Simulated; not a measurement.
Level of theory: DFT PBE, scalar-relativistic, plane waves, PAW. Settings: cutoff 420 eV, Γ-centred meshes spaced at most about 0.3 Å⁻¹, and about 0.25 Å⁻¹ or finer for metals (2π included), Gaussian smearing. No spin polarisation.

Each guess is relaxed in cell and atoms at zero pressure, on a coarse mesh first where it starts far from rest and then on a converged one. The steps can't lower the symmetry of the start, but it can rise. Energies are static (0 K, no zero-point motion).

Two unrelaxed guesses for ScS₄:

A.

```
Sc S
1.0
     6.08142    0.00000    0.00000
    -3.04071    5.26666    0.00000
     0.00000    0.00000    4.23063
Sc S
2 8
Cartesian
  0.0000 0.0000 2.5172
  0.0000 0.0000 0.4019
  4.7796 0.7516 2.7904
  3.0407 3.7635 2.7904
  1.3018 0.7516 2.7904
  -1.7389 4.5151 0.6750
  0.0000 1.5032 0.6750
  1.7390 4.5151 0.6750
  0.0000 3.5111 1.4664
  3.0407 1.7555 3.5817
```

B.

```
Sc S
1.0
    -3.02196    3.02196    3.02196
     3.02196   -3.02196    3.02196
     3.02196    3.02196   -3.02196
Sc S
1 4
Direct
  0.00000 0.00000 0.00000
  0.00000 0.00000 0.50000
  0.00000 0.50000 0.00000
  0.50000 0.00000 0.00000
  0.50000 0.50000 0.50000
```

Problem. Where do they end, and which end is lower?

Solution. A ends lower, by 0.33 eV/atom. A: P6_3mc at 13.6 Å³/atom → P6_3mc at 28.7 Å³/atom; B: Im-3m at 22.1 Å³/atom → Im-3m at 20.8 Å³/atom. Counting S atoms around Sc (those within 1.25 times the shortest such distance or 1.15 times the sum of covalent radii, 1.27 where that leaves under three), the end of A has Sc 6 and the end of B has Sc 8. The end of A holds S–S units of three or more atoms (shortest 2.15 Å); in the end of B the shortest S–S distance is 2.96 Å. End of A. Conventional cell: a = 6.758 Å, c = 7.266 Å. Sc has 6 S at 2.55–2.62 Å; around S on a site of symmetry m lie 1 S at 2.15 Å and 2 Sc at 2.55–2.62 Å; around S on a site of symmetry 3m lie 3 S at 2.15 Å. End of B. Conventional cell: a = 5.926 Å. Sc is surrounded by 8 S at 2.57 Å; S is surrounded by 2 Sc at 2.57 Å and 6 S at 2.96 Å.

Ends held by symmetry can be saddle points. Neither end is the lowest form computed: that has space group P4/nbm (No. 125) and lies 214 meV/atom below the better end. In Im-3m an odd number of electrons in the primitive cell allows no gap without spin; a larger cell or a magnetic state could open one. A magnetic state wasn't ruled out in cells without spin, among them Im-3m. Some types were kept out of the candidates beforehand, so the set may lack a known form.
